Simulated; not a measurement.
B4Sb3As, ordered on the zincblende lattice (I-42m) with 8 atoms a cell: a single-point calculation (PBE0). The geometry is the r2SCAN minimum.

The input:
```yaml
crystal:
  lattice:
    - [-2.5675534512, 2.5675534512, 5.1281903565]
    - [2.5675534512, -2.5675534512, 5.1281903565]
    - [2.5675534512, 2.5675534512, -5.1281903565]
  atoms:
    - { symbol: As, position: [0.0, 0.0, 0.0] }
    - { symbol: B, position: [0.6456946505, 0.6456946505, 0.5310836311] }
    - { symbol: Sb, position: [0.25, 0.75, 0.5] }
    - { symbol: B, position: [0.8853889806, 0.3543053495, 0.0] }
    - { symbol: Sb, position: [0.5, 0.5, 0.0] }
    - { symbol: B, position: [0.1146110194, 0.1146110194, 0.4689163689] }
    - { symbol: Sb, position: [0.75, 0.25, 0.5] }
    - { symbol: B, position: [0.3543053495, 0.8853889806, 0.0] }
kpoints:
  mp_grid: { grid: [4, 4, 4] }
  band_path:
    path:
      - [0.0, 0.0, 0.0]
      - [0.0, 0.0, 0.5]
      - [0.25, 0.25, 0.25]
      - [0.0, 0.5, 0.0]
      - [0.5, 0.5, -0.5]
      - [0.312668705, 0.687331295, -0.312668705]
      - [-0.312668705, 0.312668705, 0.312668705]
      - [-0.12533741, 0.12533741, 0.5]
      - [0.5, 0.5, -0.12533741]
      - [0.148438, 0.148438, -0.148438]
    npoints: 1
hamiltonian:
  xc: pbe0
scf:
  occupations: { method: fixed }
  n_extra_bands: 6
output:
  forces: true
  stress: true
  eigenvalues: true
```

Run as `dft run input.yaml --threads 4 --pin off --max-ram 6451MiB --backend cpu --events-out ev --progress --plain --runs-dir out`. Wall time 6 min on 4 threads of Intel(R) Xeon(R) Processor @ 2.50GHz (Skylake/Cascade Lake), on a shared host; peak host memory 2.6 GiB.

Problem. What does the program print?

Solution. The log, with set-up remarks and timings taken out:
```
Pseudopotential: As, paw, valence charge 15, recommended cutoff 420 eV (normal)
Pseudopotential: B, paw, valence charge 3, recommended cutoff 420 eV (normal)
Pseudopotential: Sb, paw, valence charge 15, recommended cutoff 420 eV (normal)
Functional definition: PBE0
Crystal: 8 atoms, lattice volume = 135.227 Å³
Basis set: ecut = 420 eV, 2665 PW (Γ)
Bands: 42, of which v1, the nominal top of the filled ones, is band 36 counted from 1 (35 counted from 0)
Symmetry: 8 space group operations
Space group: I-42m (ITA 121)
k-points: 13 of 64 (time reversal used)
hybrid outer 1: dexx = +2.881e-2 eV, tail = 1.56e-4 eV
hybrid outer 2: dexx = +3.950e-6 eV, tail = 5.91e-8 eV, Δε = 2.56e-3 eV, ΔF = 4.41e-4 eV/Å
hybrid SCF converged: 2 outer / 12 inner (+4 warm-up)
Free energy (F): -24943.476881 eV
Fermi energy:    10.030944 eV
--- Forces (eV/Å), atoms counted from 1 ---
  atom   1  As      0.00000      0.00000      0.00000
  atom   2  B     -0.02107    -0.02107    -0.01420
  atom   3  Sb      0.00000      0.00000      0.00000
  atom   4  B       0.02107    -0.02107      0.01420
  atom   5  Sb      0.00000      0.00000      0.00000
  atom   6  B       0.02107      0.02107    -0.01420
  atom   7  Sb      0.00000      0.00000      0.00000
  atom   8  B     -0.02107      0.02107      0.01420
--- Stress (GPa, compression-positive) ---
       -1.509833       0.000000       0.000000
        0.000000      -1.509833       0.000000
        0.000000       0.000000      -1.572843
  P = ⅓ Tr σ = -1.5308 GPa (-15.308 kbar)
```
The trailing digits, and the zero of the energies, depend on the potentials and thresholds.

The file bands.tsv (bands near the Fermi energy, numbered from 0, rounded):
```tsv
# k_distance	band_31	band_32	band_33	band_34	band_35	band_36	band_37	band_38	band_39
# fermi_ev = 10.030944
# [0, 0, 0] at k_distance = 0.000000
# [0, 0, 0.5] at k_distance = 0.865198
# [0.25, 0.25, 0.25] at k_distance = 1.171504
# [0, 0.5, 0] at k_distance = 1.783291
# [0.5, 0.5, -0.5] at k_distance = 2.467475
# [0.312668705, 0.687331295, -0.312668705] at k_distance = 2.925902
# [-0.312668705, 0.312668705, 0.312668705] at k_distance = 3.611008
# [-0.12533741, 0.12533741, 0.5] at k_distance = 4.069436
# [0.5, 0.5, -0.12533741] at k_distance = 4.754542
# [0.148438, 0.148438, -0.148438] at k_distance = 5.532906
# levels_relative_to = fermi_ev
0.000	-4.093	-4.093	-0.035	0.000	0.000	2.015	2.609	4.381	4.381
0.865	-2.172	-1.915	-1.697	-1.571	-1.487	2.910	3.624	4.036	4.682
1.172	-3.193	-2.151	-2.151	-1.659	-1.529	3.549	3.997	4.565	4.565
1.783	-3.753	-3.484	-3.433	-2.253	-1.799	3.973	4.306	4.697	4.823
2.467	-3.657	-2.865	-2.865	-2.425	-2.425	2.089	2.089	2.523	2.637
2.926	-4.379	-3.330	-3.265	-1.910	-1.612	2.253	4.174	4.759	4.767
3.611	-4.379	-3.330	-3.265	-1.910	-1.612	2.253	4.174	4.759	4.767
4.069	-2.537	-2.298	-2.110	-1.893	-1.658	3.275	3.975	4.875	5.248
4.755	-2.537	-2.298	-2.110	-1.893	-1.658	3.275	3.975	4.875	5.248
5.533	-3.955	-3.955	-0.657	-0.478	-0.478	1.993	2.901	4.090	4.585
```
In order the rows are Γ, X, P, N, M, S, S₀, R, G, Γ–M (0.30).

The PBE0 gap is indirect, 1.99 eV (Γ to Γ–M (0.30 of the way from Γ)), below the direct gap of 2.01 eV at Γ. The gap is the least over the mesh and the extra points. With the atoms held, the mean pressure is -1.5 GPa (compression positive). The stress of a hybrid is loosely converged here. The largest force is 0.03 eV/Å.

Values at 0 K without nuclear motion; spin polarisation is off, and the phase may be a hypothetical one.

Spin-orbit coupling is left out, which matters wherever the heavy atoms make up the band edges.

The meshes of the hybrids are coarse, so their gaps aren't converged to the digits shown.
